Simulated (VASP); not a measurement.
# RbBr: band structure

RbBr, Fm-3m (no. 225), 2 atoms in the cell. TPSS; PAW potentials Rb_sv, Br (PBE set).

What the run is for: bands; k points a path segment: 32; Route: KPOINTS_OPT.

## Input

INCAR:
```
ALGO = Normal ; EDIFF = 1E-6
EFERMI = MIDGAP ; ENCUT = 500
GGA_COMPAT = F ; ISMEAR = 0
LASPH = T ; LCHARG = F
LMIXTAU = T ; LREAL = F
LWAVE = F ; METAGGA = TPSS
NBANDS = 20 ; NELM = 120
PREC = Accurate ; SIGMA = 0.03
```

KPOINTS:
```
Automatic mesh
0
Gamma
  7 7 7
  0 0 0
```

KPOINTS_OPT:
```
path GXWKGLUWLK,UX
32
line-mode
reciprocal
 0.0000000000  0.0000000000  0.0000000000  G
 0.5000000000  0.0000000000  0.5000000000  X

 0.5000000000  0.0000000000  0.5000000000  X
 0.5000000000  0.2500000000  0.7500000000  W

 0.5000000000  0.2500000000  0.7500000000  W
 0.3750000000  0.3750000000  0.7500000000  K

 0.3750000000  0.3750000000  0.7500000000  K
 0.0000000000  0.0000000000  0.0000000000  G

 0.0000000000  0.0000000000  0.0000000000  G
 0.5000000000  0.5000000000  0.5000000000  L

 0.5000000000  0.5000000000  0.5000000000  L
 0.6250000000  0.2500000000  0.6250000000  U

 0.6250000000  0.2500000000  0.6250000000  U
 0.5000000000  0.2500000000  0.7500000000  W

 0.5000000000  0.2500000000  0.7500000000  W
 0.5000000000  0.5000000000  0.5000000000  L

 0.5000000000  0.5000000000  0.5000000000  L
 0.3750000000  0.3750000000  0.7500000000  K

 0.6250000000  0.2500000000  0.6250000000  U
 0.5000000000  0.0000000000  0.5000000000  X
```

POSCAR:
```
RbBr
1.0
    0.0000000000      3.4270000000      3.4270000000
    3.4270000000      0.0000000000      3.4270000000
    3.4270000000      3.4270000000      0.0000000000
Rb Br
1 1
Direct
    0.0000000000      0.0000000000      0.0000000000
    0.5000000000      0.5000000000      0.5000000000
```

Commands:
```
cat potpaw_PBE.64/Rb_sv/POTCAR potpaw_PBE.64/Br/POTCAR > POTCAR
mpirun -np 1 vasp_std > vasp.out
```

## Result

- Smallest gap over path and mesh (eV): 4.881
- Fermi level (eV): 0.575

Limits: TPSS gaps are mostly well below measured ones.

VASP 6.6.1 took 529 s on 1 core (Intel Xeon 6975P-C (Granite Rapids)), a shared host.
